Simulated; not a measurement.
All numbers below come from DFT PBE, scalar-relativistic, plane waves, PAW. All cells share a 420 eV cutoff and Γ-centred k meshes spaced about 0.3 Å⁻¹ or finer (0.25 for metals, 2π included). No spin polarisation.

A search over trial structures of BRu₄ gave this relaxed cell.

```cif
data_structure
_symmetry_space_group_name_H-M 'P 1'
_symmetry_Int_Tables_number 1
_cell_length_a 2.7733
_cell_length_b 2.7733
_cell_length_c 18.5849
_cell_angle_alpha 90.000
_cell_angle_beta 90.000
_cell_angle_gamma 120.000
_cell_volume 123.79
loop_
_atom_site_label
_atom_site_type_symbol
_atom_site_fract_x
_atom_site_fract_y
_atom_site_fract_z
_atom_site_occupancy
B1 B 0.66667 0.33333 0.25000 1
B2 B 0.33333 0.66667 0.75000 1
Ru1 Ru 0.33333 0.66667 0.17266 1
Ru2 Ru 0.33333 0.66667 0.32734 1
Ru3 Ru 0.66667 0.33333 0.05747 1
Ru4 Ru 0.33333 0.66667 0.94253 1
Ru5 Ru 0.66667 0.33333 0.82734 1
Ru6 Ru 0.66667 0.33333 0.67266 1
Ru7 Ru 0.33333 0.66667 0.55747 1
Ru8 Ru 0.66667 0.33333 0.44253 1
```

Q: Is this structure dynamically stable?

A: As far as tested, yes. The phonons on a 3×3×1 q mesh of the computed 10-atom cell show no imaginary mode. (Phonon run: 12×12×2 k mesh, Gaussian smearing of 0.10 eV.) After random moves of the atoms it relaxes back. The optical modes at Γ run from 68 to 637 cm⁻¹. B has 6 Ru at 2.15 Å; Ru on its first site has 3 B at 2.15 Å and 10 Ru at 2.67–2.87 Å; around Ru on its second site lie 12 Ru at 2.67–2.77 Å.

Phonons of metals hang on the k mesh and the smearing.

Wall times, where recorded: PBE cell relaxation (10 atoms), 64 s on one thread; PBE phonon run, 11 min on 3 threads. They ran on Intel Xeon 6975P-C (Granite Rapids). Launch command of the longer: `dft run input.yaml --threads 3 --pin off --max-ram 7680MiB --backend cpu --events-out ev --progress --plain --runs-dir out`. The times give a sense of scale, and aren't a controlled comparison. The hosts were shared, so the times are rough. The program was a development build.
